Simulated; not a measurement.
# CrN (Pm-3m): a series of runs

The runs below take CrN through band structure, with PBE, PBE+U.

All numbers are computed with an electronic-structure code; they aren't measurements. Logs are shortened: lines on timing, memory, paths and dates and some standing lists are left out, and cuts for length are marked.

### 1 The structure

The structure is cubic, space group Pm-3m (No. 221). Conventional cell: a = 2.606 Å, b = 2.606 Å, c = 2.606 Å, α = 90.00°, β = 90.00°, γ = 90.00°. Cr (site symmetry m-3m) has 8 N at 2.26 Å as nearest neighbours. N (site symmetry m-3m) is surrounded by 8 Cr at 2.26 Å.

The cell comes from a database or a generator and needn't be the stable form of this composition.

### 2 Band structure, PBE, collinear spin, ferromagnetic start

input.yaml

```yaml
crystal:
  lattice:
    - [2.60647773, 0.0, 0.0]
    - [0.0, 2.60647773, 0.0]
    - [0.0, 0.0, 2.60647773]
  atoms:
    - { symbol: Cr, position: [0.0, 0.0, 0.0], spin: 3.0 }
    - { symbol: "N", position: [0.5, 0.5, 0.5] }
hamiltonian:
  xc: pbe
  pseudopotentials: { kind: paw }
magnetization:
  spin_polarized: true
kpoints:
  mp_grid: { grid: [10, 10, 10] }
  band_path:
    path:
      - [[0.0, 0.0, 0.0], [0.0, 0.5, 0.0], [0.5, 0.5, 0.0], [0.0, 0.0, 0.0], [0.5, 0.5, 0.5], [0.0, 0.5, 0.0]]
      - [[0.5, 0.5, 0.0], [0.5, 0.5, 0.5]]
    npoints: 14
scf:
  occupations: { method: fermi_dirac, width: 0.05 }
  n_extra_bands: 6
output:
  forces: true
  stress: true
  eigenvalues: true
  fatbands: true
  write_density: true
  write_potential: true
  elf: true
  volumetric_format: npy
```

Potentials or basis: built-in PAW.

The run is started by

```sh
> dft run input.yaml --threads 2 --pin off --max-ram 5632MiB --backend cpu --events-out ev --progress --plain --runs-dir out
```

Standard output:

```text
Warning: RAYON_NUM_THREADS=2 ignored (pool sized by the plan → 2); use --threads N
scf.n_extra_bands = 6 over 10 filled bands (N_el = 19.0): the run solves 16 bands
Engine: dft, aarch64-unknown-linux-gnu
Pseudopotentials: kind: paw
Pseudopotential: Cr, paw, valence charge 14, recommended cutoff 420 eV (normal), Cr.paw
Pseudopotential: N, paw, valence charge 5, recommended cutoff 420 eV (normal), N.paw
Functional definition: PBE
  parameter kappa = 0.804
  parameter beta = 0.06672455060314922
  exchange = pbe_x(kappa = kappa, mu = beta*pi^2/3)
  correlation = pbe_c(beta = beta)
Crystal: 2 atoms, lattice volume = 17.708 Å³
Basis set: ecut = 420 eV, 341 PW (Γ), exchange–correlation on 36×36×36 points (8 copies of the dense FFT grid, shifted against one another)
Bands: 16, of which v1, the nominal top of the filled ones, is band 10 counted from 1 (9 counted from 0)
Symmetry: 48 space group operations
Space group: Pm-3m (ITA 221), of the structure as read, at distance tolerance 2.6e-5 Å
Magnetic group: BNS 221.92 (UNI 1594), of the structure as read, at distance tolerance 2.6e-5 Å
k-points: 56 of 1000
Non-local potential: Cr, projectors of the file, l = 0: 3, l = 1: 2, l = 2: 3, l = 3: 1
Non-local potential: N, projectors of the file, l = 0: 2, l = 1: 2, l = 2: 1
PAW form: soft (Blöchl's): semilocal exchange-correlation on the pseudo side does not see the compensation charge
PAW one-centre angular grid: Cr, 590 points (default); XC on 64 Gauss nodes
PAW one-centre angular grid: N, 110 points (default); XC on 64 Gauss nodes
Initial density: superposition of atomic densities (chi_scale 0.1, normalization cell, long waves kept (reshape's long-wave potential 0.00 eV rms))
Starting moments: Σ|m| = 3 μB on 1 of 2 sites
Initial wavefunctions: pseudopotential atomic-orbital guess
Functional: x = pbe(κ = 0.804, μ = 0.2195149727645171), c = pbe(β = 0.06672455060314922)
SCF iter   1: F=—  HF=-3762.274675 eV  |F-HF|=—  |Δ(HF+E_count)|=         —  Δρ=1.66e-1 (↑1.66e-1 ↓7.43e-2)  dr2=3.14e0  dr2_m=2.01e0  M=1.074 μB ∫|m|=1.283 μB  β_m=0.30  ethr=3.10e-3  ⟨swp⟩=3.4  Hψ=7306  notcnv=0
Mixer restart at iter 1: flushing history
preconditioner: auto → none  [metal: Δε(μ)=0.009 eV  Ē_g=12.507 eV  σ=0.050 eV  W_gap=0.04  n_scr=6 (ndim 8)  ℏωp=29.3 eV  f_vac=0.000  D(μ)=1.59/eV (n_scr^D=18)  sad-step TF]
SCF iter   2: F=—  HF=-3761.530692 eV  |F-HF|=—  |Δ(HF+E_count)|=   7.44e-1  Δρ=9.37e-2 (↑9.37e-2 ↓5.42e-2)  dr2=7.04e-1  dr2_m=7.93e-1  M=1.122 μB ∫|m|=1.380 μB  β_m=0.48  ethr=3.10e-3  ⟨swp⟩=2.4  Hψ=3757  notcnv=0  defer=136
SCF iter   3: F=—  HF=-3761.244510 eV  |F-HF|=—  |Δ(HF+E_count)|=   2.86e-1  Δρ=2.91e-2 (↑2.91e-2 ↓1.73e-2)  dr2=1.57e-1  dr2_m=6.50e-2  M=1.084 μB ∫|m|=1.406 μB  β_m=0.51  ethr=3.10e-3  ⟨swp⟩=2.0  Hψ=2799  notcnv=0  defer=135
SCF iter   4: F=—  HF=-3761.191780 eV  |F-HF|=—  |Δ(HF+E_count)|=         —  Δρ=8.89e-3 (↑8.89e-3 ↓2.97e-3)  dr2=7.68e-3  dr2_m=4.09e-3  M=1.082 μB ∫|m|=1.484 μB  β_m=0.51  ethr=8.27e-4  ⟨swp⟩=2.1  Hψ=2671  notcnv=0  defer=133
Mixer restart at iter 4: flushing history
SCF iter   5: F=—  HF=-3761.209550 eV  |F-HF|=—  |Δ(HF+E_count)|=   1.78e-2  Δρ=2.50e-3 (↑2.50e-3 ↓2.19e-3)  dr2=1.36e-4  dr2_m=8.39e-4  M=1.075 μB ∫|m|=1.480 μB  β_m=0.57  ethr=4.04e-5  ⟨swp⟩=2.2  Hψ=3919  notcnv=0  defer=132
SCF iter   6: F=—  HF=-3761.214996 eV  |F-HF|=—  |Δ(HF+E_count)|=   5.45e-3  Δρ=4.33e-3 (↑4.33e-3 ↓5.49e-4)  dr2=3.87e-3  dr2_m=6.57e-4  M=1.082 μB ∫|m|=1.499 μB  β_m=0.57  ethr=7.16e-7  ⟨swp⟩=2.0  Hψ=3072  notcnv=0  defer=132
SCF iter   7: F=—  HF=-3761.217758 eV  |F-HF|=—  |Δ(HF+E_count)|=   2.76e-3  Δρ=6.15e-4 (↑6.15e-4 ↓4.74e-4)  dr2=8.77e-5  dr2_m=1.89e-5  M=1.079 μB ∫|m|=1.499 μB  β_m=0.72  ethr=7.16e-7  ⟨swp⟩=2.0  Hψ=3456  notcnv=0  defer=132
SCF iter   8: F=—  HF=-3761.217731 eV  |F-HF|=—  |Δ(HF+E_count)|=   2.71e-5  Δρ=1.32e-4 (↑1.32e-4 ↓9.12e-5)  dr2=3.82e-6  dr2_m=5.55e-7  M=1.079 μB ∫|m|=1.500 μB  β_m=0.69  ethr=4.61e-7  ⟨swp⟩=2.4  Hψ=2535  notcnv=0  defer=132
SCF iter   9: F=—  HF=-3761.217729 eV  |F-HF|=—  |Δ(HF+E_count)|=   2.13e-6  Δρ=6.00e-5 (↑2.55e-5 ↓6.00e-5)  dr2=6.45e-7  dr2_m=1.74e-7  M=1.079 μB ∫|m|=1.500 μB  β_m=0.84  ethr=2.01e-8  ⟨swp⟩=2.0  Hψ=2435  notcnv=0  defer=132
SCF iter  10: F=—  HF=-3761.217729 eV  |F-HF|=—  |Δ(HF+E_count)|=   5.66e-7  Δρ=8.52e-6 (↑5.45e-6 ↓8.52e-6)  dr2=3.02e-8  dr2_m=2.16e-9  M=1.080 μB ∫|m|=1.501 μB  β_m=0.92  ethr=3.40e-9  ⟨swp⟩=1.8  Hψ=2213  notcnv=0  defer=132
SCF iter  11: F=-3761.217729 eV  HF=-3761.217729 eV  |F-HF|=6.58e-8  |Δ(HF+E_count)|=   3.32e-8  Δρ=1.15e-5 (↑1.15e-5 ↓7.48e-6)  dr2=7.19e-8  dr2_m=1.23e-9  M=1.080 μB ∫|m|=1.501 μB  ethr=1.59e-10  ⟨swp⟩=7.0  Hψ=8484  notcnv=0
SCF 1 converged in 11 iterations: F = -3761.217729 eV  dr2 = 7.19e-8
NSCF: frozen V_eff on 86 k-points
SCF converged after 11 iterations
Magnetization: 1.0795 μB (10.0398 up, 8.9602 down)
Absolute magnetization: 1.5008 μB (∫|ρ↑−ρ↓|, with the PAW one-centre terms)
Spin contamination: 0.0513 ħ² per cell (⟨S²⟩ above its minimum at these occupations)
Per-site moments (μB) at R_I (Å): [(1.151207511524832, 0.9311263205385888), (-0.20542890868674418, 0.9311263205385888)]
Free energy (F): -3761.217729 eV
Harris-Foulkes:  -3761.217729 eV  (|F-HF|=6.58e-8)
Internal energy: -3761.204910 eV  (E = F + TS)
E sigma→0 (E₀):  -3761.211320 eV
Entropy (-TS):   -0.012819 eV (-6.409 meV/atom)
Fermi energy:    17.008348 eV
--- Per-component energies (eV) ---
  E_band       = -141.721393
  E_kinetic    = 468.841182
  E_local      = -1360.161230  (includes V_loc(G=0)·N_el)
  E_nonlocal   = 124.773915
  E_hartree    = 567.568790
  E_xc         = -198.578420
  E_vxc        = -253.043296  (∫ρ·V_xc dr)
  E_paw        = -1321.457609  (= ΣΔE_a)
  E_vpaw       = -257.278256  (= ΣTr[D̂ρ^β])
  E_aug_tail   = 0.000534  (compensation charges beyond the density's cutoff)
  E_ewald      = -2042.192072
  E_smearing   = -0.012819  (= −TS)
  E_closure    = 0.000000  (closes the sum)
  Σ components = -3761.217729   (vs F -3761.217729, Δ=0.00e0)
--- Forces (eV/Å), atoms counted from 1 ---
  atom   1  Cr    -0.00000000    -0.00000000    -0.00000000
  atom   2  N      0.00000000    -0.00000000     0.00000000
  max |Σ_I F_I| component: 7.69e-30 eV/Å
--- Stress (GPa, compression-positive) ---
      -27.146586       0.000000       0.000000
        0.000000     -27.146586       0.000000
        0.000000       0.000000     -27.146586
  P = ⅓ Tr σ = -27.1466 GPa (-271.466 kbar)
--- Band table (eV; the first three rows and the last of 112) ---
  k-point 0 ↑: bands = ["-55.8100", "-26.9436", "-26.9436", "-26.9436", "-0.1082", "13.6701", "13.6701", "16.0299", "16.0299", "16.0299", "17.1960", "17.1960", "17.1960", "22.6016", "32.9472", "32.9472"]
  k-point 1 ↑: bands = ["-55.8054", "-26.9826", "-26.9401", "-26.9401", "0.0526", "13.3368", "13.7276", "15.5648", "15.5648", "15.9153", "17.2103", "17.6999", "17.6999", "23.0946", "32.8081", "32.9580"]
  k-point 2 ↑: bands = ["-55.7933", "-27.0839", "-26.9309", "-26.9309", "0.5088", "12.1494", "13.8818", "14.8691", "14.8691", "16.2325", "17.2483", "18.5118", "18.5118", "24.0950", "32.4201", "32.6037"]
  k-point 55 ↓: bands = ["-54.3209", "-25.9168", "-25.9168", "-25.9168", "4.5006", "10.2199", "10.2199", "10.2199", "19.4303", "19.4303", "21.0981", "21.0981", "21.0981", "25.0614", "25.0614", "25.0614"]
```

bands.tsv:

```text
[... 102 lines left out ...]
9.112659	-72.678215	-44.237070	-44.237070	-44.237070	-12.125234	-7.058718	-7.058718	-7.058718	1.454171	1.454171	3.219574	3.219574	3.219574	7.624115	7.624115	7.624115	-71.329272	-42.925149	-42.925149	-42.925149	-12.507740	-6.788410	-6.788410	-6.788410	2.421913	2.421913	4.089728	4.089728	4.089728	8.053005	8.053005	8.053005
```

fatbands.tsv:

```text
# ik	k_distance	band	e_minus_ef_up	e_minus_ef_dn	cr0_l0_3S_up	cr0_l0_3S_dn	cr0_l0_4S_up	cr0_l0_4S_dn	cr0_l1_3P_up	cr0_l1_3P_dn	cr0_l2_3D_up	cr0_l2_3D_dn	n1_l0_2S_up	n1_l0_2S_dn	n1_l1_2P_up	n1_l1_2P_dn
# fermi_ev = 17.008348
# lock_threshold_ev = 1e-12
[... 14 lines left out ...]
0	0.000000	4	-17.116577	-17.288087	0.010345	0.010296	0.569930	0.552388	0.000000	0.000000	0.000000	0.000000	0.418582	0.436064	0.000000	0.000000
0	0.000000	5	-3.338200	-2.587823	0.000000	0.000000	0.000000	0.000000	0.000000	0.000000	0.999159	0.998343	0.000000	0.000000	0.000000	0.000000
[... 1369 lines left out ...]
85	9.112659	14	7.624115	8.053005	0.000000	0.000000	0.000000	0.000000	0.000007	0.000001	0.000000	0.000000	0.000000	0.000000	0.000000	0.000000
85	9.112659	15	7.624115	8.053005	0.000000	0.000000	0.000000	0.000000	0.000007	0.000001	0.000000	0.000000	0.000000	0.000000	0.000000	0.000000
```

Wall time 4.6 s (2 threads of Arm Neoverse N1, shared host); peak memory 0.29 GiB.

Results:

* Free energy: -3761.2177 eV
* Pressure: -27.1 GPa
* Band gap on the k mesh: none (metal or under the smearing width)
* Net moment: 1.08 μB per cell
* Absolute moment: 1.50 μB per cell
* Site moments: Cr +1.15; N -0.21 μB

Levels at the corners of the path, in eV from the Fermi level:
Spin up:
```csv
point,band 8,band 9,band 10,band 11,band 12,band 13
Γ,-0.98,-0.98,-0.98,0.19,0.19,0.19
X,-3.23,-2.69,0.34,1.26,3.01,3.01
M,-2.57,-0.89,-0.89,-0.10,0.22,1.38
Γ,-0.98,-0.98,-0.98,0.19,0.19,0.19
R,-7.06,1.45,1.45,3.22,3.22,3.22
X,-3.23,-2.69,0.34,1.26,3.01,3.01
M,-2.57,-0.89,-0.89,-0.10,0.22,1.38
R,-7.06,1.45,1.45,3.22,3.22,3.22
```
Spin down:
```
point  band 6  band 7  band 8  band 9  band 10  band 11  band 12  band 13
    Γ   -2.59   -2.59   -1.27   -1.27    -1.27     1.68     1.68     1.68
    X   -8.20   -2.78   -2.78   -1.89     1.85     2.03     3.64     3.64
    M   -5.49   -5.49   -1.82   -0.15     0.50     0.50     1.08     2.35
    Γ   -2.59   -2.59   -1.27   -1.27    -1.27     1.68     1.68     1.68
    R   -6.79   -6.79   -6.79    2.42     2.42     4.09     4.09     4.09
    X   -8.20   -2.78   -2.78   -1.89     1.85     2.03     3.64     3.64
    M   -5.49   -5.49   -1.82   -0.15     0.50     0.50     1.08     2.35
    R   -6.79   -6.79   -6.79    2.42     2.42     4.09     4.09     4.09
```

Caveat: the pressure holds a Pulay correction of +0.5 GPa for the finite cutoff; a cell with one magnetic atom can't hold antiferromagnetic order, which such compounds often take. With open d or f shells a metallic result of PBE can be an artefact of self-interaction; +U or a hybrid may open a gap.

### 3 Band structure, PBE+U, collinear spin, ferromagnetic start

input.yaml, as its differences from that of step 2:

```diff
@@ -11,2 +11,3 @@
   pseudopotentials: { kind: paw }
+  hubbard: { sites: [{ species: Cr, l: d, u_eff: 1.0 }] }
 magnetization:
@@ -27,6 +28,2 @@
   eigenvalues: true
-  fatbands: true
-  write_density: true
-  write_potential: true
-  elf: true
-  volumetric_format: npy
+  fatbands: false
```

Potentials or basis: built-in PAW.

The run is started by

```sh
> dft run input.yaml --threads 2 --pin off --max-ram 5632MiB --backend cpu --events-out ev --progress --plain --runs-dir out
```

It took 2.1 min on 2 threads of Arm Neoverse N1, shared host; peak memory 0.62 GiB.

Results (log left out):

| Quantity | Value |
| --- | --- |
| Free energy | -3760.1179 eV |
| Pressure | -25.2 GPa |
| Band gap on the k mesh | none (metal or under the smearing width) |
| Net moment | 1.15 μB per cell |
| Absolute moment | 1.74 μB per cell |
| Site moments | Cr +1.29; N -0.29 μB |

Levels at the corners of the path, in eV from the Fermi level:
Spin up:
| point | band 7 | band 8 | band 9 | band 10 | band 11 | band 12 | band 13 | band 14 |
| --- | --- | --- | --- | --- | --- | --- | --- | --- |
| Γ | -3.44 | -0.80 | -0.80 | -0.80 | 0.13 | 0.13 | 0.13 | 5.72 |
| X | -3.19 | -3.19 | -2.79 | 0.28 | 1.22 | 3.10 | 3.10 | 9.51 |
| M | -5.22 | -2.66 | -0.94 | -0.94 | -0.11 | 0.41 | 1.28 | 8.53 |
| Γ | -3.44 | -0.80 | -0.80 | -0.80 | 0.13 | 0.13 | 0.13 | 5.72 |
| R | -7.00 | -7.00 | 1.35 | 1.35 | 3.28 | 3.28 | 3.28 | 7.71 |
| X | -3.19 | -3.19 | -2.79 | 0.28 | 1.22 | 3.10 | 3.10 | 9.51 |
| M | -5.22 | -2.66 | -0.94 | -0.94 | -0.11 | 0.41 | 1.28 | 8.53 |
| R | -7.00 | -7.00 | 1.35 | 1.35 | 3.28 | 3.28 | 3.28 | 7.71 |
Spin down:
```csv
point,band 6,band 7,band 8,band 9,band 10,band 11,band 12,band 13
Γ,-2.43,-2.43,-1.22,-1.22,-1.22,2.19,2.19,2.19
X,-8.11,-2.54,-2.54,-1.73,2.19,2.36,3.96,3.96
M,-5.42,-5.42,-1.66,-0.11,1.00,1.00,1.49,2.53
Γ,-2.43,-2.43,-1.22,-1.22,-1.22,2.19,2.19,2.19
R,-6.56,-6.56,-6.56,2.60,2.60,4.42,4.42,4.42
X,-8.11,-2.54,-2.54,-1.73,2.19,2.36,3.96,3.96
M,-5.42,-5.42,-1.66,-0.11,1.00,1.00,1.49,2.53
R,-6.56,-6.56,-6.56,2.60,2.60,4.42,4.42,4.42
```

Eigenvalues of the final occupation matrices:
| site | spin | trace | eigenvalues |
| --- | --- | --- | --- |
| site 1 | 1 | 3.16 | 0.60 0.60 0.60 0.67 0.67 |
| site 1 | 2 | 1.71 | 0.22 0.22 0.22 0.52 0.52 |

Caveat: the magnetic or orbital state may not be the lowest; the pressure holds a Pulay correction of +0.5 GPa for the finite cutoff; a cell with one magnetic atom can't hold antiferromagnetic order, which such compounds often take.

(Part 1 of 2 ends here.)
